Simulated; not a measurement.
Relaxed sheet of EuClF:

```xyz
3
Lattice="4.0646 0.0000 0.0000 -2.0323 3.5200 0.0000 0.0000 0.0000 32.0000" Properties=species:S:1:pos:R:3 pbc="T T F"
Eu    0.0000    0.0000   16.2398
F     0.0000    2.3467   17.1351
Cl    2.0323    1.1733   14.6251
```

The calculation used DFT PBE+U+D3(BJ), scalar-relativistic, plane waves, PAW. Cutoff 420 eV; k points 6×6×1 on the computed 3-atom cell (Γ-centred); Gaussian smearing, width 0.02 eV; U_eff Eu 6.00 eV on the f shells (Löwdin-orthogonalised atomic orbitals); collinear spin with starting moments 7.4 0.0 0.0 μB. The sheet is isolated along c (Coulomb cut-off).

Atoms relax at each strain; gaps are the least on the k mesh and, where one was run, the band path; stress is positive in compression. Unstrained, the thickness is 2.510 Å; its gap was read on the k mesh alone and doesn't compare with the rows, so it is left out.

(1) How does it respond to strain along x (y held)?

The state reached may not be the lowest one. Spin-orbit coupling is left out, which matters for the bands of heavy elements. The sheet is a generated trial structure of the 1T type, which may not exist.

## Answers

(1) 
```json
{"strain (%)": "-2", "ΔE (meV/cell)": "5.8", "σxx (N/m)": "0.65", "σyy (N/m)": "0.17", "gap": "2.95 eV", "thickness (Å)": "2.553"}
{"strain (%)": "+2", "ΔE (meV/cell)": "5.5", "σxx (N/m)": "-0.60", "σyy (N/m)": "-0.16", "gap": "2.95 eV", "thickness (Å)": "2.470"}
{"strain (%)": "+5", "ΔE (meV/cell)": "32.4", "σxx (N/m)": "-1.40", "σyy (N/m)": "-0.39", "gap": "2.95 eV", "thickness (Å)": "2.413"}
```

The stresses at ±2 % give C11 = 31 N/m along the strain and C12 = 8 N/m across it. The energy's curvature, (ΔE₊ + ΔE₋)/(ε²·A) with A = 14.31 Å², gives 31 N/m for C11.

Wall times with 3 atoms in the input, where recorded: PBE+U+D3(BJ) cell relaxation, 17 s; PBE+U+D3(BJ) relaxation (3 runs), 56 to 78 s each. They ran on 4 threads of Arm Neoverse V1. Launch command: `dft run input.yaml --threads 4 --pin off --max-ram 10240MiB --backend cpu --events-out ev --progress --plain --runs-dir out`. The times give a sense of scale, and aren't a controlled comparison. The hosts were shared, and the program was a development build.
